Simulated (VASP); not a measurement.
# GeH (P-3m1) in VASP: further runs

One crystal, GeH, is run at these levels: LDA, vdW-DF-cx, rev-vdW-DF2; tasks: relaxation of cell and atoms.

Everything below comes from runs of VASP 6.6.1. Logs are shortened: lines on timing, memory, paths and dates and some standing lists are left out, and cuts for length are marked.

## (1) The crystal as given

Symmetry: P-3m1, No. 164, trigonal system. The conventional cell has a = 3.970 Å, b = 3.970 Å, c = 5.540 Å, α = 90.00°, β = 90.00°, γ = 120.00°. Ge (site symmetry 3m) is surrounded by 1 H at 1.56 Å. Around H (site symmetry 3m) lie 1 Ge at 1.56 Å.

Measurements of this composition are mostly on another form, of space group No. 186.

## (2) Relaxation of cell and atoms, LDA

INCAR reads:

```
SYSTEM = GeH
PREC = Accurate
ENCUT = 600
EDIFF = 1E-6
ISMEAR = 0
SIGMA = 0.05
LREAL = .False.
LASPH = .True.
NELM = 60
ALGO = Normal
ISIF = 3
LWAVE = .False.
LCHARG = .False.
GGA = CA
IBRION = 2
NSW = 60
EDIFFG = -0.02
```

KPOINTS reads:

```
regular mesh
0
Gamma
  9 9 6
  0 0 0
```

POSCAR reads:

```
GeH
1.0
    3.9700000000      0.0000000000      0.0000000000
   -1.9850000000      3.4381208530      0.0000000000
    0.0000000000      0.0000000000      5.5400000000
Ge H
2 2
Direct
    0.3333333333      0.6666666667      0.5667870036
    0.6666666667      0.3333333333      0.4332129964
    0.3333333333      0.6666666667      0.8483754513
    0.6666666667      0.3333333333      0.1516245487
```

Potentials or basis: VASP PAW LDA potentials, release 64 (Ge_d, H).

Launch:

```sh
> cat potpaw_LDA.64/Ge_d/POTCAR potpaw_LDA.64/H/POTCAR > POTCAR
> mpirun -np 1 vasp_std > vasp.out
```

OUTCAR:

```text
SYSTEM = GeH
   PREC = Accurate
   ENCUT = 600
   EDIFF = 1E-6
   ISMEAR = 0
   LREAL = .False.
   LASPH = .True.
   NELM = 60
   ISIF = 3
   GGA = CA
   IBRION = 2
   NSW = 60
   EDIFFG = -0.02

 ion  position               nearest neighbor table
   1  0.333  0.667  0.567-   3 1.56   2 2.41   2 2.41   2 2.41
   2  0.667  0.333  0.433-   4 1.56   1 2.41   1 2.41   1 2.41
   3  0.333  0.667  0.848-   1 1.56
   4  0.667  0.333  0.152-   2 1.56

  LATTYP: Found a hexagonal cell.
 ALAT       =     3.9700000000
 C/A-ratio  =     1.3954659950

  Lattice vectors:

 A1 = (   3.9700000000,   0.0000000000,   0.0000000000)
 A2 = (  -1.9850000000,   3.4381208530,   0.0000000000)
 A3 = (   0.0000000000,   0.0000000000,   5.5400000000)

Analysis of symmetry for initial positions (statically):
=====================================================================
 Subroutine PRICEL returns:
 Original cell was already a primitive cell.

 Routine SETGRP: Setting up the symmetry group for a
 hexagonal supercell.

 Subroutine GETGRP returns: Found 12 space group operations
 (whereof 12 operations were pure point group operations)
 out of a pool of 24 trial point group operations.

The static configuration has the point symmetry D_3d.

Analysis of symmetry for dynamics (positions and initial velocities):
=====================================================================
 Subroutine PRICEL returns:
 Original cell was already a primitive cell.

 Routine SETGRP: Setting up the symmetry group for a
 hexagonal supercell.

 Subroutine GETGRP returns: Found 12 space group operations
 (whereof 12 operations were pure point group operations)
 out of a pool of 24 trial point group operations.

The dynamic configuration has the point symmetry D_3d.

 Subroutine INISYM returns: Found 12 space group operations
 (whereof 12 operations are pure point group operations),
 and found     1 'primitive' translations

----------------------------------------------------------------------------------------

                                     Primitive cell

  volume of cell :      75.6173

[... 111 lines left out ...]
     AMIX     =   0.40;   BMIX     =  1.00
     AMIX_MAG =   1.60;   BMIX_MAG =  1.00
  volume/ion in A,a.u.               =      18.90       127.57
  Fermi-wavevector in a.u.,A,eV,Ry     =   1.202933  2.273214 19.688281  1.447048
  Thomas-Fermi vector in A             =   2.338701
   LORBIT       =      0    0 simple, 1 ext, 2 COOP (PROOUT), +10 PAW based schemes
   GGA     = CA    functional components
   LHFCALC =     F    Hartree Fock is set to
   AEXX    =    0.0000 exact exchange contribution
   IVDW    =     0    specifies the selected vdW correction
   LEPSILON=     F    determine dielectric tensor
   LRPA    =     F    only Hartree local field effects (RPA)
 conjugate gradient relaxation of ions
 non-spin polarized calculation
 Gauss-broadening in eV      SIGMA  =   0.05
  energy-cutoff  :      600.00
  volume of cell :       75.62
 maximum number of plane-waves:      2562
   NGX = 15   NGY = 15   NGZ = 23

--------------------------------------- Ionic step        1  -------------------------------------------

 number of electron      29.9999993 magnetization

 Free energy of the ion-electron system (eV)
  ---------------------------------------------------
  ext. energy  EPLUGINS =         0.00000000
  ---------------------------------------------------
  free energy    TOTEN  =       -16.81981725 eV

  energy without entropy =      -16.81981725  energy(sigma->0) =      -16.81981725

------------------------ aborting loop because EDIFF is reached ----------------------------------------

  FORCE on cell =-STRESS in cart. coord.  units (eV):
  Direction    XX          YY          ZZ          XY          YZ          ZX
  --------------------------------------------------------------------------------------
  -------------------------------------------------------------------------------------
  Total       -0.0559789     -0.0559789     -0.9986177     -0.0000000     -0.0000000      0.0000000
  in kB       -1.1860798     -1.1860798    -21.1586724     -0.0000000     -0.0000000      0.0000000
  external PRESSURE =      -7.8436107 kB  Pullay stress =       0.0000000 kB
[... 95 lines left out ...]
  FREE ENERGIE OF THE ION-ELECTRON SYSTEM (eV)
  ---------------------------------------------------
  free  energy   TOTEN  =       -16.8243580004 eV

  energy  without entropy=      -16.8243580004  energy(sigma->0) =      -16.82435800

[... ionic steps 4 to 26 ...]

--------------------------------------- Ionic step       27  -------------------------------------------

 number of electron      29.9999992 magnetization

------------------------ aborting loop because EDIFF is reached ----------------------------------------
[... 71 lines left out ...]
--------------------------------------- Ionic step       29  -------------------------------------------

 number of electron      29.9999993 magnetization

 Free energy of the ion-electron system (eV)
  ---------------------------------------------------
  ext. energy  EPLUGINS =         0.00000000
  ---------------------------------------------------
  free energy    TOTEN  =       -16.87665707 eV

  energy without entropy =      -16.87665707  energy(sigma->0) =      -16.87665707

 E-fermi :   2.1171     XC(G=0):  -9.1199

 val. band max:        1.8176930668   @ k =   0.0000   0.0000   0.5000
 cond. band min:       2.7163975199   @ k =   0.0000   0.0000   0.5000
 fundamental gap:      0.8987044531
 Fermi energy:         2.1171178803

 k-point     1 :       0.0000    0.0000    0.0000
  band No.  band energies     occupation
      1     -22.3972      2.00000
      2     -22.3972      2.00000
      3     -22.3195      2.00000
      4     -22.3195      2.00000
      5     -22.2914      2.00000
      6     -22.2355      2.00000
[... 505 lines left out ...]
      6     -22.2140      2.00000
[... 11 lines left out ...]
     18       7.0447      0.00000
     19       7.6981      0.00000

 [... further k-points ...]

------------------------ aborting loop because EDIFF is reached ----------------------------------------

  FORCE on cell =-STRESS in cart. coord.  units (eV):
  Direction    XX          YY          ZZ          XY          YZ          ZX
  --------------------------------------------------------------------------------------
  -------------------------------------------------------------------------------------
  Total        0.0162946      0.0162946     -0.0333934     -0.0000000      0.0000000     -0.0000000
  in kB        0.4032576      0.4032576     -0.8264150     -0.0000000      0.0000000     -0.0000000
  external PRESSURE =      -0.0066333 kB  Pullay stress =       0.0000000 kB
[... 19 lines left out ...]
  FREE ENERGIE OF THE ION-ELECTRON SYSTEM (eV)
  ---------------------------------------------------
  free  energy   TOTEN  =       -16.8766570743 eV

  energy  without entropy=      -16.8766570743  energy(sigma->0) =      -16.87665707

 reached required accuracy - stopping structural energy minimisation
```

CONTCAR:

```text
GeH
   1.00000000000000
     3.9865603254542079   -0.0000000000000000   -0.0000000000000000
    -1.9932801627271040    3.4524625155380488   -0.0000000000000002
    -0.0000000000000000   -0.0000000000000000    4.7037618396835486
  Ge              H
     2     2
Direct
     0.3333333332999970    0.6666666667000030    0.5769068019544005
     0.6666666667000030    0.3333333332999970    0.4230931980455996
     0.3333333332999970    0.6666666667000030    0.9054504408628000
     0.6666666667000030    0.3333333332999970    0.0945495591372000

  0.00000000E+00  0.00000000E+00  0.00000000E+00
  0.00000000E+00  0.00000000E+00  0.00000000E+00
  0.00000000E+00  0.00000000E+00  0.00000000E+00
  0.00000000E+00  0.00000000E+00  0.00000000E+00
```

It took 35 min on 1 thread of AMD EPYC 7R43 (Zen 3), shared host; peak memory 0.21 GiB.

What came out:

| Item | Value |
| --- | --- |
| Free energy | -16.8767 eV |
| Relaxed volume | 16.18 Å³/atom |
| Relaxed cell | a = 3.987 Å, b = 3.987 Å, c = 4.704 Å, α = 90.00°, β = 90.00°, γ = 120.00° |
| Space group after relaxing (to 0.05 Å) | P-3m1 (No. 164) |
| Energy gained by relaxing | 14.2 meV/atom |
| Ionic steps | 29 |
| Pressure after relaxing | 0.0 GPa |
| Largest force after relaxing | 0.010 eV/Å |
| Band gap on the k mesh | 0.90 eV, direct |

Forces on the atoms (eV/Å):
```
Ge   0.000  0.000 -0.010
Ge   0.000  0.000  0.010
H    0.000  0.000  0.005
H    0.000  0.000 -0.005
```

Step by step:
| step | energy change (eV) | largest force (eV/Å) | pressure (GPa) | volume (Å³) |
| --- | --- | --- | --- | --- |
| 1 | 0.0000 | 0.1797 | -0.78 | 75.62 |
| 2 | -0.0001 | 0.3601 | 0.30 | 74.61 |
| 3 | -0.0045 | 0.0936 | -0.24 | 75.10 |
| 4 | -0.0059 | 0.0756 | 0.07 | 74.73 |
| 5 | -0.0062 | 0.0766 | 0.03 | 74.62 |
| 6 | -0.0065 | 0.0791 | 0.18 | 74.40 |
| 7 | -0.0077 | 0.0706 | -0.11 | 74.37 |
| 8 | -0.0104 | 0.0978 | -0.25 | 74.26 |
| 9 | -0.0107 | 0.1739 | -0.89 | 74.02 |
| 10 | -0.0114 | 0.1311 | -0.69 | 74.14 |
| 11 | -0.0119 | 0.1236 | -0.58 | 74.04 |
| 12 | -0.0134 | 0.0982 | -0.63 | 73.73 |
| 13 | -0.0159 | 0.1327 | -0.63 | 73.11 |
| 14 | -0.0190 | 0.2655 | -0.42 | 71.87 |
| 15 | -0.0136 | 0.5810 | 0.33 | 69.33 |
| 16 | -0.0180 | 0.3884 | -0.23 | 71.00 |
| 17 | -0.0186 | 0.3861 | -0.11 | 70.88 |
| 18 | -0.0204 | 0.3801 | -0.13 | 70.55 |
| 19 | -0.0238 | 0.3707 | -0.11 | 69.87 |
| 20 | -0.0292 | 0.3622 | -0.11 | 68.51 |
| 21 | -0.0336 | 0.3871 | 0.35 | 65.78 |
| 22 | -0.0394 | 0.2534 | 0.01 | 65.74 |
| 23 | -0.0445 | 0.3301 | -0.36 | 65.67 |
| 24 | -0.0475 | 0.2856 | -0.37 | 65.56 |
| 25 | -0.0540 | 0.1493 | -0.30 | 65.24 |
| 26 | -0.0554 | 0.1398 | -0.16 | 64.59 |
| 27 | -0.0567 | 0.0166 | -0.20 | 64.86 |
| 28 | -0.0567 | 0.0255 | -0.15 | 64.84 |
| 29 | -0.0568 | 0.0102 | 0.00 | 64.74 |

Final structure:
```xyz
4
Lattice="3.9866 0.0000 0.0000 -1.9933 3.4525 0.0000 0.0000 0.0000 4.7038" Properties=species:S:1:pos:R:3 pbc="T T T"
Ge    0.0000    2.3016    2.7136
Ge    1.9933    1.1508    1.9901
H     0.0000    2.3016    4.2590
H     1.9933    1.1508    0.4447
```

Levels at points of the mesh, in eV from the valence-band top:
```
           k point  band 11  band 12  band 13  band 14  band 15  band 16  band 17  band 18  band 19
(0.00, 0.00, 0.00)   -11.66    -5.37    -3.34    -0.14    -0.14     1.21     4.06     4.06     5.15
(0.00, 0.00, 0.50)   -11.30    -7.26    -1.34     0.00     0.00     0.90     4.19     4.19     5.50
```

Caveat: an odd mesh through Γ misses points on the zone boundary, where band edges often lie.

## (3) Relaxation of cell and atoms, vdW-DF-cx

INCAR reads:

```
PREC = Accurate
ENCUT = 600
EDIFF = 1E-6
ISMEAR = 0
SIGMA = 0.05
LREAL = False
LASPH = True
NELM = 60
ALGO = Fast
ISIF = 3
LWAVE = False
LCHARG = False
GGA = CX
LUSE_VDW = True
AGGAC = 0.0
IBRION = 2
NSW = 60
EDIFFG = -0.01
```

KPOINTS reads:

```
Automatic mesh
0
Gamma
  9 9 6
```

POSCAR is that of step 2.

Potentials or basis: VASP PAW PBE potentials, release 64 (Ge_d, H).

Launch:

```sh
> cat potpaw_PBE.64/Ge_d/POTCAR potpaw_PBE.64/H/POTCAR > POTCAR
> mpirun -np 1 vasp_std > vasp.out
```

It took 56 min on 1 thread of AMD EPYC 7R43 (Zen 3), shared host; peak memory 0.52 GiB.

Results (log left out):

| Quantity | Value |
| --- | --- |
| Free energy | -8.7121 eV |
| Relaxed volume | 17.82 Å³/atom |
| Relaxed cell | a = 4.028 Å, b = 4.028 Å, c = 5.073 Å, α = 90.00°, β = 90.00°, γ = 120.00° |
| Space group after relaxing (to 0.05 Å) | P-3m1 (No. 164) |
| Energy gained by relaxing | 5.2 meV/atom |
| Ionic steps | 36 |
| Pressure after relaxing | 0.1 GPa |
| Largest force after relaxing | 0.005 eV/Å |
| Band gap on the k mesh | 0.90 eV, direct |

Forces on the atoms (eV/Å):
```
Ge   0.000  0.000 -0.003
Ge   0.000  0.000  0.003
H    0.000  0.000 -0.005
H    0.000  0.000  0.005
```

The path:
| step | energy change (eV) | largest force (eV/Å) | pressure (GPa) | volume (Å³) |
| --- | --- | --- | --- | --- |
| 1 | 0.0000 | 0.2791 | 0.70 | 75.62 |
| 2 | -0.0041 | 0.4029 | 0.56 | 76.52 |
| 3 | -0.0080 | 0.1124 | 0.63 | 76.15 |
| 4 | -0.0106 | 0.0419 | -0.18 | 77.08 |
| 5 | -0.0106 | 0.0553 | -0.01 | 77.04 |
| 6 | -0.0110 | 0.0127 | -0.04 | 77.00 |
| 7 | -0.0112 | 0.0133 | -0.02 | 76.96 |
| 8 | -0.0113 | 0.0652 | 0.05 | 76.87 |
| 9 | -0.0113 | 0.0292 | -0.06 | 76.92 |
| 10 | -0.0113 | 0.0463 | 0.02 | 76.90 |
| 11 | -0.0113 | 0.0332 | -0.03 | 76.91 |
| 12 | -0.0115 | 0.0602 | 0.02 | 76.85 |
| 13 | -0.0115 | 0.0592 | 0.01 | 76.85 |
| 14 | -0.0116 | 0.0580 | -0.02 | 76.82 |
| 15 | -0.0117 | 0.0568 | -0.03 | 76.79 |
| 16 | -0.0120 | 0.0551 | -0.07 | 76.72 |
| 17 | -0.0125 | 0.0513 | -0.14 | 76.58 |
| 18 | -0.0132 | 0.0451 | -0.34 | 76.31 |
| 19 | -0.0132 | 0.0740 | -0.64 | 75.74 |
| 20 | -0.0134 | 0.0552 | -0.50 | 76.01 |
| 21 | -0.0136 | 0.0556 | -0.43 | 75.96 |
| 22 | -0.0140 | 0.0403 | -0.45 | 75.79 |
| 23 | -0.0147 | 0.0106 | -0.51 | 75.46 |
| 24 | -0.0159 | 0.0464 | -0.55 | 74.80 |
| 25 | -0.0172 | 0.1503 | -0.57 | 73.47 |
| 26 | -0.0182 | 0.1288 | -0.41 | 73.05 |
| 27 | -0.0191 | 0.1023 | -0.32 | 72.53 |
| 28 | -0.0202 | 0.0454 | 0.04 | 71.49 |
| 29 | -0.0202 | 0.0432 | 0.07 | 71.45 |
| 30 | -0.0203 | 0.0357 | 0.04 | 71.43 |
| 31 | -0.0205 | 0.0123 | 0.08 | 71.38 |
| 32 | -0.0206 | 0.0109 | 0.03 | 71.36 |
| 33 | -0.0206 | 0.0225 | 0.01 | 71.32 |
| 34 | -0.0206 | 0.0098 | -0.17 | 71.35 |
| 35 | -0.0206 | 0.0147 | -0.08 | 71.33 |
| 36 | -0.0207 | 0.0046 | 0.06 | 71.26 |

Final structure:
```yaml
crystal:
  lattice:
    - [4.02758, 0.00000, 0.00000]
    - [-2.01379, 3.48798, 0.00000]
    - [0.00000, 0.00000, 5.07266]
  atoms:
    - { symbol: Ge, position: [0.33333, 0.66667, 0.57211] }
    - { symbol: Ge, position: [0.66667, 0.33333, 0.42789] }
    - { symbol: H, position: [0.33333, 0.66667, 0.87754] }
    - { symbol: H, position: [0.66667, 0.33333, 0.12246] }
```

Levels at points of the mesh, in eV from the valence-band top:
| k point | band 12 | band 13 | band 14 | band 15 | band 16 | band 17 | band 18 | band 19 |
| --- | --- | --- | --- | --- | --- | --- | --- | --- |
| (0.00, 0.00, 0.00) | -5.65 | -3.22 | -0.07 | -0.07 | 1.27 | 4.10 | 4.10 | 5.18 |
| (0.00, 0.00, 0.50) | -6.84 | -1.61 | 0.00 | 0.00 | 0.90 | 4.16 | 4.16 | 4.77 |

Caveat: the PAW data sets were made with another functional, which shifts forces and pressure a little; an odd mesh through Γ misses points on the zone boundary, where band edges often lie.

## (4) Relaxation of cell and atoms, rev-vdW-DF2

INCAR reads:

```
SYSTEM = GeH
PREC = Accurate
ENCUT = 600
EDIFF = 1E-7
ISMEAR = 0
SIGMA = 0.05
LREAL = .False.
LASPH = .True.
NELM = 100
ALGO = Normal
ISIF = 3
LWAVE = .False.
LCHARG = .False.
GGA = MK
LUSE_VDW = .True.
AGGAC = 0.0
PARAM1 = 0.1234
PARAM2 = 0.711357
ZAB_VDW = -1.8867
IBRION = 2
NSW = 60
EDIFFG = -0.02
```

KPOINTS reads:

```
regular mesh
0
Gamma
  9 9 6
  0 0 0
```

POSCAR is that of step 3.

Launch:

```sh
> cat potpaw_PBE.64/Ge_d/POTCAR potpaw_PBE.64/H/POTCAR > POTCAR
> mpirun -np 1 vasp_std > vasp.out
```

Run time: 33 min. Hardware: 1 thread of Intel Xeon Platinum 8488C (Sapphire Rapids), shared host; peak memory 0.53 GiB.

It converged, with:

```
Free energy                            : -9.3104 eV
Relaxed volume                         : 17.99 Å³/atom
Relaxed cell                           : a = 4.055 Å, b = 4.055 Å, c = 5.051 Å, α = 90.00°, β = 90.00°, γ = 120.00°
Space group after relaxing (to 0.05 Å) : P-3m1 (No. 164)
Energy gained by relaxing              : 9.5 meV/atom
Ionic steps                            : 24
Pressure after relaxing                : 0.0 GPa
Largest force after relaxing           : 0.014 eV/Å
Band gap on the k mesh                 : 0.71 eV, direct
```

Forces in eV/Å, atoms in the order of the input:
```
Ge   0.000  0.000  0.009
Ge   0.000  0.000 -0.009
H    0.000  0.000  0.014
H    0.000  0.000 -0.014
```

Stress tensor (GPa, compression positive):
```
-0.05  0.00  0.00
 0.00 -0.05  0.00
 0.00  0.00  0.07
```

The path:
```
step  energy change (eV)  largest force (eV/Å)  pressure (GPa)  volume (Å³)
   1              0.0000                0.3036            1.30        75.62
   2             -0.0138                0.4099            0.54        77.30
   3             -0.0158                0.2164            0.68        76.85
   4             -0.0208                0.0335           -0.30        78.17
   5             -0.0209                0.0332           -0.24        78.03
   6             -0.0221                0.0292           -0.18        77.98
   7             -0.0228                0.0775           -0.15        77.91
   8             -0.0234                0.0861           -0.17        77.65
   9             -0.0234                0.0978           -0.12        77.62
  10             -0.0239                0.0979           -0.12        77.41
  11             -0.0248                0.0985           -0.01        76.97
  12             -0.0261                0.0979            0.29        76.07
  13             -0.0258                0.1750            0.87        74.30
  14             -0.0264                0.1294            0.64        75.21
  15             -0.0267                0.1276            0.55        75.12
  16             -0.0272                0.1244            0.56        74.99
  17             -0.0282                0.1184            0.54        74.72
  18             -0.0301                0.1076            0.51        74.19
  19             -0.0332                0.0906            0.47        73.13
  20             -0.0364                0.0753            0.60        70.99
  21             -0.0378                0.0662            0.18        71.59
  22             -0.0380                0.0660           -0.04        71.91
  23             -0.0381                0.0276           -0.02        71.96
  24             -0.0381                0.0138           -0.01        71.94
```

Final structure:
```
CELL_PARAMETERS angstrom
4.05546 0.00000 0.00000
-2.02773 3.51214 0.00000
0.00000 0.00000 5.05087
ATOMIC_POSITIONS crystal
Ge 0.33333 0.66667 0.57177
Ge 0.66667 0.33333 0.42823
H 0.33333 0.66667 0.87881
H 0.66667 0.33333 0.12119
```

Levels at points of the mesh, in eV from the valence-band top:
| k point | band 13 | band 14 | band 15 | band 16 | band 17 | band 18 |
| --- | --- | --- | --- | --- | --- | --- |
| (0.00, 0.00, 0.00) | -3.19 | -0.07 | -0.07 | 1.16 | 4.08 | 4.08 |
| (0.00, 0.00, 0.50) | -1.59 | 0.00 | 0.00 | 0.71 | 4.16 | 4.16 |

Caveat: the PAW data sets were made with another functional, which shifts forces and pressure a little; an odd mesh through Γ misses points on the zone boundary, where band edges often lie.

## (5) Overview

| level | potentials or basis | gap on the mesh (eV) | pressure (GPa) | relaxed volume (Å³/atom) | largest force (eV/Å) |
| --- | --- | --- | --- | --- | --- |
| LDA | VASP PAW LDA potentials, release 64 (Ge_d, H) | 0.90 | 0.0 | 16.18 | 0.01 |
| vdW-DF-cx | VASP PAW PBE potentials, release 64 (Ge_d, H) | 0.90 | 0.1 | 17.82 | - |
| rev-vdW-DF2 | VASP PAW PBE potentials, release 64 (Ge_d, H) | 0.71 | 0.0 | 17.99 | 0.01 |

Alike in all rows: task relaxation of cell and atoms; no spin polarisation; cell relaxed; k mesh 9 × 9 × 6; cutoff (eV) 600; smearing gaussian 0.05 eV.

Caveats: an odd mesh through Γ misses points on the zone boundary, where band edges often lie; the PAW data sets were made with another functional, which shifts forces and pressure a little (some runs).

Total energies depend on the potentials used, so only differences within one code and one set of settings carry meaning.
